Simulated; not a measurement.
The calculation used DFT PBE, scalar-relativistic, plane waves, PAW. Cutoff 420 eV, Γ-centred meshes of about 0.25 Å⁻¹ or finer for metals and 0.3 Å⁻¹ for insulators (2π included), Gaussian smearing. These runs have no spin polarisation.

This relaxed Hf₃TiN₃ cell comes from a structure search over trial cells.

```
Hf Ti N
1.0
     3.20473    0.00000    0.00000
     0.00000    3.20473    0.00000
     0.00000    0.00000    8.66038
Hf Ti N
3 1 3
Direct
  0.00000 0.00000 0.00000
  0.50000 0.50000 0.27291
  0.50000 0.50000 0.72709
  0.00000 0.00000 0.50000
  0.50000 0.50000 0.00000
  0.00000 0.00000 0.25499
  0.00000 0.00000 0.74501
```

**Question.** Is it a true minimum?

**Answer.** As far as tested, yes. The phonons on a 2×2×1 q mesh of the computed 7-atom cell show no imaginary mode. (Phonon run: 10×10×4 k mesh, Gaussian smearing of 0.10 eV.) After random moves of the atoms it relaxes back. The optical modes at Γ run from 106 to 531 cm⁻¹, and the highest mode on the mesh lies at 565 cm⁻¹. Hf on a site of symmetry 4/mmm has 6 N at 2.21–2.27 Å and 12 Hf at 3.20–3.27 Å; Hf on a site of symmetry 4mm has 5 N at 2.27–2.36 Å, 4 Ti at 3.00 Å and 8 Hf at 3.20–3.27 Å; Ti has 2 N at 2.12 Å and 8 Hf at 3.00 Å; N on a site of symmetry 4/mmm has 6 Hf at 2.27–2.36 Å; 1 more site not described.

These runs have no spin–orbit coupling, which can matter for Hf. Phonons of metals hang on the k mesh and the smearing.

Wall time of the runs, where recorded: PBE cell relaxation (7 atoms), 2.4 min on one thread; PBE phonon run, 17 min on 3 threads. They ran on Arm Neoverse V2. Launch command of the longer: `dft run input.yaml --threads 3 --pin off --max-ram 7680MiB --backend cpu --events-out ev --progress --plain --runs-dir out`. Each time covers all that its run computed. The hosts were shared with other jobs. The program was a development build.
